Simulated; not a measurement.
C started on a S site next to S started in the widest void in chalcopyrite AgInS2, 65 atoms, charge 0

Theory: DFT, PBEsol, PAW, plane waves.

Command:

```sh
dft run in.yaml --threads 8 --pin off --max-ram 118750MiB --runs-dir r --events-out ev --progress --plain --backend cuda --devices 0,
```

The input less its lattice and atoms:

```yaml
crystal:
  symmetry: { detect: false }
kpoints:
  mp_grid: { grid: [1, 1, 1], shift: [0.25, 0.25, 0.25] }
hamiltonian:
  xc: pbesol
scf:
  occupations: { method: fermi_dirac, width: 0.01 }
relax:
  f_tol: 0.03
  max_steps: 80
  escape_saddle: false
  adjacent_minimum: "off"
output:
  forces: true
  eigenvalues: true
  populations: true
```

Start:

```xyz
65
Lattice="11.6064 -0.0002 -0.0001 -0.0002 11.6064 -0.0001 -0.0001 -0.0001 11.3274" Properties=species:S:1:pos:R:3 pbc="T T T"
Ag   11.6004    0.0054   11.3232
Ag    0.0078    5.7798    0.0135
Ag    5.8072    0.0277    0.0080
Ag    5.8177    5.7967    0.0012
Ag   11.5952    2.8825    2.8259
Ag   11.6016    8.6845    2.8399
Ag    5.8320    2.8914    2.8404
Ag    5.7859    8.7193    2.8282
Ag    2.9193    0.0354    8.5393
Ag    2.8857    5.8092    8.4961
Ag    8.7313    0.0047    8.5239
Ag    8.6882    5.8023    8.5272
Ag    2.9096    2.9205    5.6386
Ag    2.8844    8.7026    5.6646
Ag    8.7297    2.8767    5.6701
Ag    8.6715    8.6687    5.6957
In    0.0322    0.0123    5.6391
In    0.0059    5.8229    5.6591
In    5.7879    0.0101    5.6572
In    5.7987    5.8097    5.6440
In    2.9256    0.0132    2.7878
In    2.9150    5.7894    2.8436
In    8.6846   11.5805    2.8320
In    8.6976    5.7960    2.8621
In    2.9170    2.8979   11.3017
In    2.9062    8.6786   11.3222
In    8.6997    2.8964   11.3130
In    8.6838    8.6857    0.0346
In   11.5733    2.8890    8.4914
In    0.0264    8.7257    8.5146
In    5.7955    2.9197    8.4957
In    5.8167    8.7398    8.4961
S     1.4734    1.4539    1.4184
S     1.4685    7.2619    1.4293
S     7.2810    1.4392    1.4095
S     7.2961    7.2784    1.4102
S     1.4419    1.4395    7.0384
S     1.4369    7.2438    7.0796
S     7.2120    1.4693    7.0909
S     4.3165    4.3461    1.4498
S     4.3355   10.1329    1.3832
S    10.1202    4.3247    1.4289
S    10.1128   10.1634    1.3966
S     4.3394    1.4334    4.2491
S     4.3481    7.2240    4.2444
S    10.1604    1.4405    4.2175
S    10.1665    7.2347    4.2350
S     1.4584    4.3830    4.2230
S     1.4442   10.1638    4.2281
S     7.2893    4.3987    4.2507
S     7.2155   10.1615    4.2988
S     1.4673    4.3672    9.8960
S     1.4670   10.1476    9.9337
S     7.2223    4.3051    9.9117
S     7.3068   10.0876    9.9403
S     4.3470    4.3817    7.0808
S     4.3974   10.1580    7.0790
S    10.2011    4.3525    7.1061
S    10.1841   10.1364    7.0927
S     4.3535    1.4568    9.9437
S     4.3668    7.2891    9.9334
S    10.1101    1.4850    9.9103
S    10.1451    7.2588    9.9177
S     7.2520    7.2677    9.9270
C     7.2656    7.2428    7.0674
```

Steps:

| step | energy less the first (eV) | largest force component (eV/Å) |
| --- | --- | --- |
| start | 0.000 | 2.366 |
| 1 | -1.835 | 1.353 |
| 2 | -2.553 | 0.763 |
| 3 | -3.005 | 1.086 |
| 4 | -3.529 | 1.672 |
| 5 | -4.095 | 0.875 |
| 6 | -4.242 | 4.037 |
| 7 | -4.638 | 0.395 |
| 8 | -4.797 | 0.327 |
| 9 | -4.880 | 0.308 |
| 10 | -4.925 | 0.434 |
| 11 | -4.955 | 0.397 |
| 12 | -4.981 | 0.259 |
| 13 | -4.995 | 0.128 |
| 14 | -5.010 | 0.096 |
| 15 | -5.014 | 0.130 |
| 16 | -5.018 | 0.128 |
| 17 | -5.027 | 0.217 |
| 18 | -5.052 | 0.451 |
| 19 | -5.127 | 0.624 |
| 20 | -5.241 | 0.478 |
| 21 | -5.349 | 0.262 |
| 22 | -5.464 | 0.373 |
| 23 | -5.536 | 0.472 |
| 24 | -5.590 | 0.453 |
| 25 | -5.607 | 0.349 |
| 26 | -5.620 | 0.054 |
| 27 | -5.620 | 0.054 |
| 28 | -5.623 | 0.033 |
| 29 | -5.624 | 0.107 |
| 30 | -5.627 | 0.025 |
| 31 | -5.627 | 0.025 |
| 32 | -5.628 | 0.047 |
| 33 | -5.629 | 0.045 |
| 34 | -5.629 | 0.021 |
| 35 | -5.629 | 0.021 |

A structure on the way, about -2.55 eV from the start:

```xyz
65
Lattice="11.6064 -0.0002 -0.0001 -0.0002 11.6064 -0.0001 -0.0001 -0.0001 11.3274" Properties=species:S:1:pos:R:3 pbc="T T T"
Ag   11.6041    0.0062    0.0112
Ag    0.0380    5.7708    0.0400
Ag    5.8046    0.0280    0.0158
Ag    5.7756    5.8201    0.0118
Ag   11.6017    2.8886    2.8340
Ag   11.5914    8.6941    2.8581
Ag    5.8353    2.9131    2.8592
Ag    5.7735    8.7263    2.8596
Ag    2.9074    0.0333    8.5204
Ag    2.9056    5.8098    8.4956
Ag    8.7327    0.0118    8.4997
Ag    8.6893    5.8503    8.3536
Ag    2.9164    2.9272    5.6534
Ag    2.9004    8.7098    5.6496
Ag    8.7127    2.8893    5.6645
Ag    8.5758    8.5654    5.8526
In    0.0065   11.5999    5.6556
In    0.0112    5.8340    5.6572
In    5.7898    0.0086    5.6589
In    5.9733    5.9554    5.8872
In    2.9159    0.0013    2.8129
In    2.9287    5.8194    2.8609
In    8.6928   11.5665    2.8554
In    8.6970    5.7785    2.8743
In    2.9038    2.9115   11.3170
In    2.8658    8.7047    0.0117
In    8.7277    2.8471    0.0336
In    8.6729    8.7009   11.2723
In    0.0027    2.8997    8.5046
In    0.0364    8.7246    8.4880
In    5.7641    2.8785    8.4562
In    5.9112    8.7052    8.2940
S     1.4791    1.4585    1.4070
S     1.4600    7.2468    1.4533
S     7.2779    1.4270    1.4486
S     7.2878    7.2725    1.5157
S     1.4196    1.4687    7.0653
S     1.4445    7.2573    7.0704
S     7.2225    1.4398    7.0683
S     4.3399    4.3551    1.4152
S     4.3244   10.1520    1.4065
S    10.1198    4.3437    1.4264
S    10.1138   10.1364    1.4036
S     4.3436    1.4326    4.2382
S     4.3891    7.2003    4.2974
S    10.1502    1.4142    4.2429
S    10.1117    7.2527    4.2902
S     1.4311    4.3798    4.2401
S     1.4498   10.1840    4.2231
S     7.2365    4.3959    4.2954
S     7.2591   10.1266    4.3112
S     1.4534    4.3254    9.9015
S     1.4426   10.1576    9.9200
S     7.2696    4.1824    9.9182
S     7.2302   10.2567    9.9043
S     4.3796    4.3610    7.0668
S     4.3419   10.1768    7.0605
S    10.1505    4.3815    7.0817
S    10.1789   10.1372    7.0599
S     4.3500    1.4708    9.9235
S     4.2614    7.3522    9.8808
S    10.1666    1.4614    9.9036
S    10.2973    7.2527    9.9235
S     7.2486    7.0359    9.6229
C     7.2344    7.3344    7.0925
```

End:

```xyz
65
Lattice="11.6064 -0.0002 -0.0001 -0.0002 11.6064 -0.0001 -0.0001 -0.0001 11.3274" Properties=species:S:1:pos:R:3 pbc="T T T"
Ag   11.6012   11.5893    0.0878
Ag    0.0477    5.6189    0.1209
Ag    5.8011   11.5684    0.0111
Ag    5.7253    5.8603    0.0174
Ag    0.0288    2.8807    2.9127
Ag    0.0417    8.7056    2.8111
Ag    5.8136    2.9249    2.8982
Ag    5.7347    8.6648    2.8585
Ag    2.9636    0.0066    8.6086
Ag    2.8821    5.8071    8.5101
Ag    8.7032   11.6003    8.5306
Ag    9.2501    5.4848    9.1172
Ag    2.8663    2.9542    5.7031
Ag    2.8034    8.7409    5.7492
Ag    8.6306    2.9730    5.7304
Ag    8.5194    8.7959    5.5993
In    0.0021    0.0303    5.6738
In   11.5022    5.8330    5.7067
In    5.7152    0.0401    5.7276
In    5.8102    5.9356    5.7172
In    2.9018    0.0003    2.8482
In    2.8748    5.8116    2.8846
In    8.6931    0.0421    2.8921
In    8.6743    5.8142    2.8600
In    2.9230    2.9123    0.0537
In    2.8770    8.6926   11.3134
In    8.6765    2.8507    0.0550
In    8.6346    8.7586    0.0696
In    0.0524    2.7932    8.5438
In   11.5437    8.7477    8.5259
In    5.8008    2.9535    8.4978
In    5.8514    8.6410    8.3886
S     1.4700    1.4581    1.4436
S     1.4699    7.2256    1.4188
S     7.2238    1.4242    1.4568
S     7.2336    7.2468    1.4390
S     1.4793    1.3911    7.1111
S     1.3362    7.2481    7.1358
S     7.2007    1.4453    7.1182
S     4.3180    4.3694    1.4748
S     4.2921   10.1428    1.4166
S    10.0819    4.2898    1.4973
S    10.0862   10.1737    1.4907
S     4.3085    1.4565    4.2701
S     4.2536    7.2678    4.3023
S    10.1093    1.4685    4.3219
S    10.1352    7.2851    4.2153
S     1.3874    4.4169    4.3058
S     1.4168   10.1959    4.2444
S     7.2089    4.4332    4.2913
S     7.1393   10.2262    4.2361
S     1.4679    4.2828    9.9199
S     1.4194   10.1547    9.9340
S     7.2412    4.3340    9.9951
S     7.2215   10.0978    9.8904
S     4.3746    4.3822    7.0758
S     4.3249   10.1598    7.1137
S    10.2159    4.2542    7.1602
S    10.1445   10.1736    7.0423
S     4.3874    1.5170    9.9531
S     4.3261    7.3033    9.8744
S    10.1377    1.4334    9.9618
S    10.3211    7.3871   10.2089
S     8.5391    7.0407    7.2111
C     6.9116    7.2991    7.0149
```

The calculation finished and met its thresholds.

Time: 61 s of wall time on one NVIDIA GB300 with 8 processor threads, on a host shared with other runs; peak host memory 2.2 GiB.

(1) How much energy did the relaxation gain, and which atom moved most?

The one k point has no symmetry partners, which can distort the end along one axis.

## Answers

(1) 5.63 eV in 35 steps, from a start with small random displacements (neighbours that lie too close to an added atom are first pushed off); atom 64 (S) moved 3.01 Å, the median atom 0.09 Å (drift of the whole cell removed).
